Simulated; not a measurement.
All numbers below come from DFT PBE, scalar-relativistic, plane waves, PAW. Several structures of MgSi₄N₂ were relaxed, and the powder pattern of one of them was computed from 10° to 70° in 2θ (λ = 1.5406 Å; lines under 1 % are left out).

Cu Kα1 powder pattern (kinematic, no thermal factors).
```
2θ (°)  relative intensity
 16.66                   9
 19.73                   7
 26.90                  59
 27.01                  59
 28.46                  76
 32.80                  72
 33.68                  26
 34.87                   2
 38.49                 100
 39.26                  86
 40.09                   2
 42.28                  18
 48.30                   5
 48.63                  17
 49.01                   2
 51.26                  42
 51.51                  28
 52.97                  67
 55.45                   1
 57.36                  16
 58.89                  10
 59.68                   4
 61.88                  20
 62.20                  20
 62.74                  10
 62.91                   1
 64.52                  33
 64.78                  13
 67.21                  13
 68.55                   9
 68.76                   5
 69.48                  10
```

**Question.** Which structure gives it?
A.

Space group Immm (No. 71). a = 3.562 Å, b = 6.596 Å, c = 8.990 Å, α = 90.00°, β = 90.00°, γ = 90.00°
```
atom  site  symmetry       x       y       z
  Mg    2a       mmm  0.0000  0.0000  0.0000
  Si    8l       m.. 0.5000  0.3172  0.1782
   N    4h       m2m  0.5000  0.7887  0.0000
```

B.

Space group I4/mmm (No. 139). a = 6.042 Å, b = 6.042 Å, c = 5.117 Å, α = 90.00°, β = 90.00°, γ = 90.00°
| atom | site | symmetry | x | y | z |
| --- | --- | --- | --- | --- | --- |
| Mg | 2a | 4/mmm | 0.0000 | 0.0000 | 0.0000 |
| Si | 8j | m2m. | 0.5000 | 0.2274 | 0.0000 |
| N | 4d | -4m2 | 0.0000 | 0.5000 | 0.2500 |

C.

Space group P-3m1 (No. 164). a = 2.842 Å, b = 2.842 Å, c = 12.455 Å, α = 90.00°, β = 90.00°, γ = 120.00°
| atom | site | symmetry | x | y | z |
| --- | --- | --- | --- | --- | --- |
| Mg | 1a | -3m. | 0.0000 | 0.0000 | 0.0000 |
| Si | 2d | 3m. | 0.6667 | 0.3333 | 0.8091 |
| Si | 2d | 3m. | 0.6667 | 0.3333 | 0.4161 |
| N | 2d | 3m. | 0.6667 | 0.3333 | 0.6574 |

**Answer.** A. Its strongest line, at 2θ = 38.49°, has d = λ/(2 sin θ) = 2.337 Å and is the (1 2 1) reflection of the conventional Immm cell with a = 3.562 Å, b = 6.596 Å, c = 8.990 Å. The others have their strongest lines at 37.6° (B); 42.7° (C).

The cells needn't be stable.
